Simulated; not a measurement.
# Ge-73 NMR of the central transition in GeS₂ at a changed volume

Cell: a COD entry, relaxed with PBE at fixed cell and then changed (volume scaled by 1.04, ions relaxed).

Space group Fdd2 (No. 43); a = 11.8134, b = 22.6340, c = 6.9503 Å.

| site | Wyckoff | site symmetry | x | y | z |
| --- | --- | --- | --- | --- | --- |
| Ge1 | 8a | ..2 | 0.0000 | 0.0000 | 0.9962 |
| Ge3 | 16b | 1 | 0.6243 | 0.8620 | 0.5112 |
| S7 | 16b | 1 | 0.5472 | 0.4253 | 0.7982 |
| S11 | 16b | 1 | 0.6603 | 0.5203 | 0.1580 |
| S15 | 16b | 1 | 0.5588 | 0.3717 | 0.3124 |

One atom of each set is listed; the run and its k-mesh use a cell of 18 atoms with edges of 11.84, 6.85, 12.77 Å.

Level of theory: DFT, PBE, plane waves and PAW, scalar-relativistic, 420 eV cutoff, Γ-centred 6×6×6 k-points, Fermi–Dirac smearing 0.02 eV.

Ge-73 has I = 9/2 and Q = -196.0 mb (Pyykkö 2018); at 9.4 T its Larmor frequency is ν₀ = 14.0 MHz. Only the quadrupole interaction is simulated: positions count from each site's isotropic chemical shift, and shift anisotropy, dipolar and J coupling are left out.

Task: What does the Ge-73 spectrum (static powder) show for each site?

Result: 

```tsv
site	first shell	C_Q (MHz)	η	P_Q (MHz)	δ_QIS (ppm)	breadth (kHz)
Ge1	4 S at 2.25 Å	10.8	0.13	10.8	-823	66.6
Ge3	4 S at 2.23–2.25 Å	6.14	0.44	6.34	-285	27.2
```

δ_QIS = −(ν_Q²/30ν₀²)[I(I+1) − 3/4](1 + η²/3) × 10⁶ ppm with ν_Q = 3|C_Q|/[2I(2I−1)]; it falls as 1/B₀² in ppm, and the breadth as 1/B₀ in kHz.

The database positions were far from equilibrium, so the relaxed structure may not be the compound's real one.

Timing: the run behind this (18 atoms in its input) needed 2 min of wall time on 4 threads of Intel Xeon Platinum 8488C (Sapphire Rapids), with a peak memory of 2.7 GiB. Launch command: `dft run input.yaml --threads 4 --pin off --max-ram 8192MiB --backend cpu --events-out ev --progress --plain --runs-dir out`. The host was shared, so the time is rough. The program was a development build.
